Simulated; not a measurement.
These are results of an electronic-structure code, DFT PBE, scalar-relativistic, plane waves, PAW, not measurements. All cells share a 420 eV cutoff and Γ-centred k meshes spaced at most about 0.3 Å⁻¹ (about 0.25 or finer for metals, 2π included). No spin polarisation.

These are static total energies at zero pressure.

Task: Which of these relaxed structures of Al4Pt is the lowest in energy?
A.

```
Al Pt
1.0
    -2.90540    2.90540    2.90540
     2.90540   -2.90540    2.90540
     2.90540    2.90540   -2.90540
Al Pt
4 1
Direct
  0.50000 0.50000 0.50000
  0.50000 0.00000 0.00000
  0.00000 0.00000 0.50000
  0.00000 0.50000 0.00000
  0.00000 0.00000 0.00000
```

B.

```
Al Pt
1.0
     0.00000    3.61403    3.61403
     3.61403    0.00000    3.61403
     3.61403    3.61403    0.00000
Al Pt
4 1
Cartesian
  6.3240 4.5181 4.5181
  4.5181 6.3240 4.5181
  4.5181 4.5181 6.3240
  6.3240 6.3240 6.3240
  3.6140 3.6140 3.6140
```

Result: A. The other, B, lies 0.32 eV/atom higher. Forms: A Im-3m; B F-43m. Counting all near atoms (those within 1.25 times the shortest distance at each site; a plus sign parts nearer from farther groups): A has Al 2+6, Pt 8; B has Al 6+3, Pt 12. Both come from invented guesses. The lowest form computed isn't among them: it has space group P-6m2 (No. 187), 17.4 Å³/atom and lies 98 meV/atom below the best shown.

Spin–orbit coupling, which can matter for Pt, is left out. Cells relaxed within their symmetry can be saddle points. Some types were kept out of the candidates beforehand, so the set may lack a known form.
